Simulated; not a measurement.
SrBr2 built on the CdCl2 prototype (it has left that coordination), relaxed with r2SCAN+rVV10, was run in a plane-wave code under altered settings. All numbers are computed, without spin polarisation but where a row says otherwise.

```xyz
3
Lattice="2.5988 1.5004 4.2418 -2.5988 1.5004 4.2418 0.0000 -3.0008 4.2418" Properties=species:S:1:pos:R:3 pbc="T T T"
Sr    0.0000    0.0000    0.0000
Br    0.0000    0.0000    3.1823
Br    0.0000    0.0000    9.5432
```

The base run's other keys:
```yaml
kpoints:
  mp_grid: { grid: [4, 4, 4] }
hamiltonian:
  xc: hse06
scf:
  occupations: { method: fixed }
  n_extra_bands: 4
```

It takes 12 iterations with 1917 plane waves at 420 eV and 13 k points, and leaves a mean stress of +0.83 GPa. The gap over this mesh is 5.391 eV.

Outcomes, with energy and stress as changes against the base:

| setting | outcome | ΔF (meV/atom) | Δ mean stress (GPa) | gap on the mesh (eV) | iterations |
| --- | --- | --- | --- | --- | --- |
| PBE hybrid, exx coeff 0.35, omega 0.3 1/Å | converged | – | -0.1 | 5.554 | 13 |
| PBE hybrid, exx coeff 1.0, unscreened | converged | – | -1.5 | 11.909 | 20 |
| PBE hybrid, exx coeff 0.05, omega 0.1 1/Å | converged | – | +0.3 | 4.548 | 9 |
| PBE hybrid, exx coeff 1.5, omega 0.2078 1/Å | refused | – | – | – | – |
| scf.occupations: cold 0.2 | converged | 0.0 | 0.0 | 5.391 | 12 |

A dash marks a value that wasn't obtained or can't be compared. Stress is positive in compression.

- PBE hybrid, exx coeff 0.35, omega 0.3 1/Å. That is 35 % exact exchange, screened with ω = 0.3 1/Å, against HSE06's 25 % screened at 0.208 1/Å. The mean stress moves by -0.1 GPa and the gap on the mesh by +0.163 eV (to 5.554). Totals of different functionals aren't comparable.
- PBE hybrid, exx coeff 1.0, unscreened. That is 100 % exact exchange, at all ranges, against HSE06's 25 % screened at 0.208 1/Å. The mean stress moves by -1.5 GPa and the gap on the mesh by +6.518 eV (to 11.909). Totals of different functionals aren't comparable.
- PBE hybrid, exx coeff 0.05, omega 0.1 1/Å. That is 5 % exact exchange, screened with ω = 0.1 1/Å, against HSE06's 25 % screened at 0.208 1/Å. The mean stress moves by +0.3 GPa and the gap on the mesh by -0.843 eV (to 4.548). Totals of different functionals aren't comparable. The program warns that on this mesh the truncation of the exchange isn't bounded, so part of the change can be an error of the mesh.
- PBE hybrid, exx coeff 1.5, omega 0.2078 1/Å. It is rejected at once. Error: invalid value for `hamiltonian.xc.exx.coeff`: must be finite and in (0, 1]; got 1.5

Within 1 meV an atom, 0.1 GPa and 0.005 eV of the base stay: scf.occupations: cold 0.2.

The runs are scalar-relativistic, without spin-orbit coupling.

The stress of a hybrid is loosely converged in these runs.

The meshes of the hybrids are coarse, so their gaps aren't converged to the digits shown.

Timing: 5 of the runs behind this (inputs of 3 atoms) needed 32 to 49 s of wall time each (median 35 s), on 4 threads (processor not recorded). For example: HSE06 single point, 33 s. Launch command: `dft run input.yaml --threads 4 --pin off --max-ram 3686MiB --backend cpu --events-out ev --progress --plain --runs-dir out`. The program was a development build.
